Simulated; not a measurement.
# Structure optimisation: chromium, omega (AlB2-type)

The calculation used DFT, LDA (PW92), plane waves (420 eV) with PAW, scalar-relativistic. The PAW files were generated under PBE, with cores re-solved for the functional.

k-point mesh 9×9×13, Fermi-Dirac smearing 0.1 eV, no spin polarisation. Cell and atoms relax.

Starting structure:

```
Cr
1.0
     4.07706    0.00000    0.00000
    -2.03853    3.53084    0.00000
     0.00000    0.00000    2.49924
Cr
3
Direct
  0.00000 0.00000 0.00000
  0.33333 0.66667 0.50000
  0.66667 0.33333 0.50000
```

Problem. The pressure at the start is -16.9 GPa. By how much does the volume change?

Solution. From 11.99 to 11.10 Å³ per atom, -7.5 %. The final cell has a = 4.152 Å, c = 2.230 Å (c/a = 0.537).

Problem. How much energy does the relaxation gain?

Solution. 167.7 meV per atom.

Path of the relaxation (the plane waves are chosen anew near the end, which can shift the energy a little):

| step | E − E(final) (meV/atom) | V (Å³/atom) | P (GPa) | max force (eV/Å) |
| --- | --- | --- | --- | --- |
| 0 | 167.72 | 11.993 | -16.90 | 0.000 |
| 1 | 62.07 | 11.277 | -3.99 | 0.000 |
| 2 | 6.30 | 10.948 | 3.61 | 0.000 |
| 3 | 0.77 | 11.198 | -2.46 | 0.000 |
| 4 | -0.20 | 11.099 | -0.09 | 0.000 |
| 5 | -0.21 | 11.096 | -0.01 | 0.000 |
| 6 | 0.00 | 11.096 | -0.02 | 0.000 |
| 7 | 0.00 | 11.095 | 0.00 | 0.000 |
| 8 | 0.00 | 11.095 | 0.00 | 0.000 |

Spin polarisation is off here; a magnetic state may lie lower.

Cost: the run behind this (3 atoms in its input) took 16 s of wall time on 2 threads of Arm Neoverse V2. The host was shared, and the program was a development build.
